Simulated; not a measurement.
**LuPO4 — ¹⁷⁵Lu NMR of the central transition**

Cell: a structure deposited in the COD (listed for 773 K), its atoms then relaxed with PBE in this cell.

Space group I4_1/amd:1 (No. 141); a = 6.8090, c = 5.9768 Å.

```
site  Wyckoff  site symmetry       x       y       z
  Lu       4a           -4m2  0.0000  0.5000  0.2500
   P       4b           -4m2  0.0000  0.0000  0.5000
   O      16h            .m.  0.0000  0.1773  0.3372
```

One atom of each set is listed; the run and its k-mesh use a cell of 12 atoms with edges of 5.67, 5.67, 5.67 Å.

Computed with an electronic-structure code: DFT, r2SCAN, plane waves and PAW, scalar-relativistic, 500 eV cutoff, Γ-centred 5×5×5 k-points, Fermi–Dirac smearing 0.02 eV.

¹⁷⁵Lu has I = 7/2 and Q = 3490 mb (Pyykkö 2018); at 18.8 T its Larmor frequency is ν₀ = 91.4 MHz (from the bare nuclear moment; shielding lowers the observed one by a per cent or two). Only the quadrupole interaction is simulated: positions count from each site's isotropic chemical shift, and shift anisotropy, dipolar and J coupling are left out.

Simulated pattern of one Lu site (static powder, Gaussian broadening 400 kHz):

offset (kHz), height and a bar:
```
  -5338.4          2 
  -5062.7         35 ##########
  -4787.0        100 ##############################
  -4511.3         84 #########################
  -4235.6         59 ##################
  -3959.9         49 ##############
  -3684.1         43 #############
  -3408.4         39 ############
  -3132.7         37 ###########
  -2857.0         35 ##########
  -2581.3         33 ##########
  -2305.6         32 #########
  -2029.9         31 #########
  -1754.1         30 #########
  -1478.4         30 #########
  -1202.7         30 #########
   -927.0         29 ########
   -651.3         29 ########
   -375.6         29 ########
    -99.9         27 ########
    175.9         24 #######
    451.6         23 #######
    727.3         25 #######
   1003.0         26 ########
   1278.7         28 ########
   1554.4         30 #########
   1830.2         35 ##########
   2105.9         42 ############
   2381.6         59 ##################
   2657.3         71 #####################
   2933.0         25 #######
   3208.7          1
```

(1) Which |C_Q| and η does the pattern imply?

Results:

(1) The pattern spans 7606 kHz before broadening and its centre of gravity is at -1460 kHz, which fixes P_Q; the places of the horns and steps fix η. That gives P_Q = 229 MHz, |C_Q| = 229 MHz and η = 0.00. The sign of C_Q can't be read from the pattern.

An axis of threefold or higher order runs through Lu, so V_zz lies along it and η is zero.

With ν_Q/ν₀ up to 0.18, terms beyond second order are no longer negligible.

The largest force is 0.5 eV/Å, so the atoms aren't at the calculated equilibrium and relaxing them would move these values. Without spin–orbit coupling the gradients at and beside Lu can be off by some per cent, at some sites by more.

Cost: the run behind this (12 atoms in its input) took 35 s (wall time) on one thread of Arm Neoverse V1. Launch command: `dft run input.yaml --threads 1 --pin off --max-ram 2560MiB --backend cpu --events-out ev --progress --plain --runs-dir out`. The host was shared, and the program was a development build.
